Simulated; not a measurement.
## LuSe in the rocksalt structure

The computed numbers are results of PBE, scalar-relativistic (no spin polarisation) in a plane-wave PAW code at 420 eV, Γ-centred 10×10×10 mesh, 0.05 eV Gaussian smearing. The datasets are the program's generated set soft_2.

```
Lu Se
1.0
     0.00000    2.81920    2.81920
     2.81920    0.00000    2.81920
     2.81920    2.81920    0.00000
Lu Se
1 1
Direct
  0.50000 0.50000 0.50000
  0.00000 0.00000 0.00000
```

The start was a prototype's sites filled with these elements; the Crystallography Open Database holds the compound in this structure.

Cell and atoms are those of this level's equilibrium.

The cell has space group Fm-3m (read at 0.01 Å). In it the stress is 0.03, 0.03, 0.03, 0.00, 0.00, 0.00 GPa and the largest force component 0.000 eV/Å. Each change below starts from this cell, without further relaxation. Stress is in GPa, positive in compression, in the order xx, yy, zz, yz, xz, xy; energies are counted from the cell above and are free energies with the smearing's entropy, which match forces and stress in a metal.

**Question.** What happens when atom 1 (Lu) is moved by 0.05 Å along z?

**Answer.** The energy changes by 7.9 meV per cell, and the force on it along the shift is -0.318 eV/Å (−F/u = 6.36 eV/Å²). Stress: -0.01, -0.01, 0.38, 0.00, 0.00, 0.00.
| atom | Fx (eV/Å) | Fy | Fz |
| --- | --- | --- | --- |
| Lu1 | 0.000 | 0.000 | -0.318 |
| Se2 | 0.000 | 0.000 | 0.318 |
In a harmonic crystal the energy would rise by −½F·u = ½ × 6.36 × 0.05² eV = 7.9 meV, which matches.

**Question.** One atom was moved along a Cartesian axis, and these forces appeared. Which atom, and about how far?
```tsv
atom	Fx (eV/Å)	Fy	Fz
Lu1	-0.785	0.000	0.000
Se2	0.785	0.000	0.000
```

**Answer.** Atom 1 (Lu) is moved by 0.12 Å along x; the energy changes by 46.3 meV per cell. Moving the other atom the opposite way is the same thing.

**Question.** What stress follows from an engineering strain of -2 % in xx, atoms carried along?

**Answer.** 4.66, 0.47, 0.47, 0.00, 0.00, 0.00 GPa; the energy changes by 12.5 meV per cell.
The change of the stress over the strain gives a clamped-atom stiffness of about 231 GPa for this component, a secant value that lies under the elastic constant in tension and over it in compression, by several per cent for each per cent of strain.
In a harmonic crystal the energy would rise by V(½Cε² − σ₀ε), with σ₀ the stress of the unstrained cell, = 13.1 meV, close to the run's value; the rest has the sign of the anharmonic part, which a secant stiffness overstates.

**Question.** What stress follows from an engineering strain of -1 % in zz, atoms carried along?

**Answer.** 0.23, 0.23, 2.18, 0.00, 0.00, 0.00 GPa; the energy changes by 3.0 meV per cell.
The change of the stress over the strain gives a clamped-atom stiffness of about 215 GPa for this component, a secant value that lies under the elastic constant in tension and over it in compression, by several per cent for each per cent of strain.
In a harmonic crystal the energy would rise by V(½Cε² − σ₀ε), with σ₀ the stress of the unstrained cell, = 3.1 meV, which matches.

**Question.** All atoms and the cell are disturbed at random:
```xyz
2
Lattice="-0.0169 2.8101 2.8013 2.7744 0.0171 2.7673 2.8358 2.8375 -0.0443" Properties=species:S:1:pos:R:3 pbc="T T T"
Lu    2.7868    2.8119    2.7685
Se    0.0098    0.0204   -0.0063
```
Give the energy change, the stress and the forces.

**Answer.** 8.5 meV per cell; stress 0.63, 0.72, 1.08, -0.01, 0.15, -0.09 GPa.
| atom | Fx (eV/Å) | Fy | Fz |
| --- | --- | --- | --- |
| Lu1 | 0.128 | 0.261 | -0.086 |
| Se2 | -0.128 | -0.261 | 0.086 |

**Question.** All atoms and the cell are disturbed at random:
```
CELL_PARAMETERS angstrom
-0.01503 2.75209 2.83003
2.83172 -0.05189 2.86689
2.80765 2.76488 -0.02782
ATOMIC_POSITIONS crystal
Lu 0.53674 0.47430 0.50251
Se 0.96326 0.02570 0.99749
```
Give the energy change, the stress and the forces.

**Answer.** 258.7 meV per cell; stress 1.24, 9.05, -2.46, -0.33, 0.14, 1.00 GPa.
```
atom  Fx (eV/Å)      Fy      Fz
 Lu1      0.783  -1.784  -0.250
 Se2     -0.783   1.784   0.250
```

These numbers lack spin–orbit coupling. The cell is a metal with an odd number of electrons, and spin polarisation wasn't tried.

Run times: 7 timed runs behind this (PBE single point; inputs of 2 atoms) took 6.5 to 61 s of wall time each (median 16 s), on 2 threads of Arm Neoverse N1. Launch command: `dft run input.yaml --threads 2 --pin off --max-ram 3072MiB --backend cpu --events-out ev --progress --plain --runs-dir out`. The hosts were shared with other jobs. The program was a development build.
